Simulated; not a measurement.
**Bi started on a Ca site next to Bi started on a Ca site in rocksalt CaO, 64 atoms, charge 0**

All numbers come from an electronic-structure code (PAW, plane waves, no spin–orbit coupling) at the single k point (¼, ¼, ¼) without its symmetry partners. The atoms were relaxed with PBEsol in a fixed cell; other functionals are single points on those atoms unless said otherwise. The valence top and gap of the host come from its small cell on a dense mesh, with the band extrema sought between the mesh points, lined up by the mean potential, PBEsol gap 3.54 eV, HSE06 gap 5.31 eV.

Cell: a = 9.535 Å, b = 9.535 Å, c = 9.535 Å, α = 90.00°, β = 90.00°, γ = 90.00°.

Nearest atoms after relaxation, from the placed atom (for vacancies from the middle of the vacant sites): O at 2.44 Å, O at 2.44 Å, O at 2.55 Å, O at 2.55 Å, O at 2.60 Å, O at 2.60 Å, Bi at 3.03 Å, Ca at 3.33 Å.

Chemical potentials μ are those of reference phases of the elements at zero temperature by the same functional (the usual solids, diamond for C, grey Sn, and the molecules H2, N2, O2, F2, Cl2, Br2 and S8).

| functional | E(defect) − E(host) − Σ nμ + q·E_VBM (eV) | monopole (eV) | alignment (eV) | formation energy at E_F = VBM (eV) | moment (μB) | wall time, shared host |
| --- | --- | --- | --- | --- | --- | --- |
| PBEsol | 11.55 | 0.00 | 0.00 | 11.55 | 0 (no spin) | 90 s on 7 threads of Neoverse-V2 (relaxation) |

(1) Estimate the formation energy and moment that HSE06 gives on these atoms.

HSE06 one-electron levels near the gap (the ten most localised at most), from the host's valence top:

| level (eV) | spin | filling | atoms sharing it | element of the atom with most weight |
| --- | --- | --- | --- | --- |
| -0.24 | both | 2.00 | 28.7 | spread |
| -0.22 | both | 2.00 | 21.2 | spread |
| 0.32 | both | 2.00 | 13.5 | O |
| 0.41 | both | 2.00 | 12.7 | O |
| 3.61 | both | 2.00 | 8.1 | Bi |
| 5.22 | both | 0.00 | 10.9 | Bi |
| 5.38 | both | 0.00 | 10.0 | Bi |

All elements are taken at their own reference at once; growth conditions shift these energies, within the limits that competing phases set.

One k point and a cell of this size can leave errors of several tenths of an eV in such numbers.

Results:

(1) 12.87 eV at E_F = VBM, moment 0 (no spin).
